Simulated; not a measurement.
Crystal: GaBi.

```
Ga Bi
1.0
     0.00000    2.99922    2.99922
     2.99922    0.00000    2.99922
     2.99922    2.99922    0.00000
Ga Bi
1 1
Direct
  0.00000 0.00000 0.00000
  0.50000 0.50000 0.50000
```

The cell was built by a generator and needn't be a form met in nature.

| Quantity | Value |
| --- | --- |
| Program | unnamed code |
| Task | relaxation of cell and atoms |
| Functional | LDA |
| Potentials or basis | built-in PAW |
| Cutoff | 420 eV (not typed: the program's choice for these potentials) |
| k mesh | 8 × 8 × 8 |
| Occupations | fermi-dirac, width 0.05 eV |
| Spin | no spin polarisation |

At the start: volume 26.98 Å³/atom.

Question: Where does the relaxation end?

Answer: It ends after 5 steps and the volume is 24.76 Å³/atom (-8.2 %); space group Fm-3m (No. 225, to 0.05 Å).

Step by step:
```
step  energy change (eV)  largest force (eV/Å)  volume (Å³)
   1              0.0000                0.0000        53.96
   2             -0.0533                0.0000        47.75
   3             -0.0654                0.0000        49.81
   4             -0.0658                0.0000        49.53
   5             -0.0651                0.0000        49.53
```

Final structure:
```
Ga Bi
1.0
     0.00000    2.91479    2.91479
     2.91479    0.00000    2.91479
     2.91479    2.91479    0.00000
Ga Bi
1 1
Direct
  0.00000 0.00000 0.00000
  0.50000 0.50000 0.50000
```

Caveat: the plane-wave basis is chosen anew once the cell has moved, so the energies of steps on either side of that aren't comparable; the PAW data sets come from PBE, with cores solved anew for the run's functional, which leaves a small shift of forces and pressure.

A run of the LDA cell relaxation behind this (2 atoms in its input) took 6.7 s (wall time) on 2 threads of Intel Xeon Platinum 8259CL (Skylake/Cascade Lake), with a peak memory of 0.41 GiB. Command: `dft run input.yaml --threads 2 --pin off --max-ram 5632MiB --backend cpu --events-out ev --progress --plain --runs-dir out`. The host was shared with other jobs. The program was a development build.
